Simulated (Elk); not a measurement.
**A metal with nuclear charge 79.57 (Au–Hg)**

Fractional nuclear charges stand for the mean of neighbouring elements (the virtual-crystal approximation); no such atom exists.

Elk 11.2.3 (with local patches), all-electron APW+lo, PBE, scalar-relativistic bands, R·Kmax = 7.5, lmax = 8, energies extrapolated to zero smearing, Fermi–Dirac smearing of 0.082 eV, spheres of 2.60 bohr, meshes bcc 15×15×15, fcc 14×14×14, hcp 14×14×7; all structures at 24.56 Å³/atom, hcp at c/a = 1.62. For eight real non-magnetic metals such differences agreed with a second LAPW code within 2 meV/atom on the same meshes, but the meshes themselves leave up to 10 meV/atom. N(EF) comes from the interpolated density of states. The volume was set, not relaxed.

Problem. Which structure is lowest at this volume?

Solution. hcp, 2 meV/atom below fcc, too close to call on these meshes:

| structure | E − E(bcc, no spin) (meV/atom) | N(EF), interpolated DOS (states/eV/atom) |
| --- | --- | --- |
| bcc | 0.0 | 0.51 |
| fcc | -15.0 | 0.41 |
| hcp | -17.3 | 0.45 |

Cost: 3 timed runs behind this needed 26 to 63 s of wall time each, on one thread of Arm Neoverse N1. Launch command: `OMP_NUM_THREADS=1 elk`. The hosts were shared with other jobs.
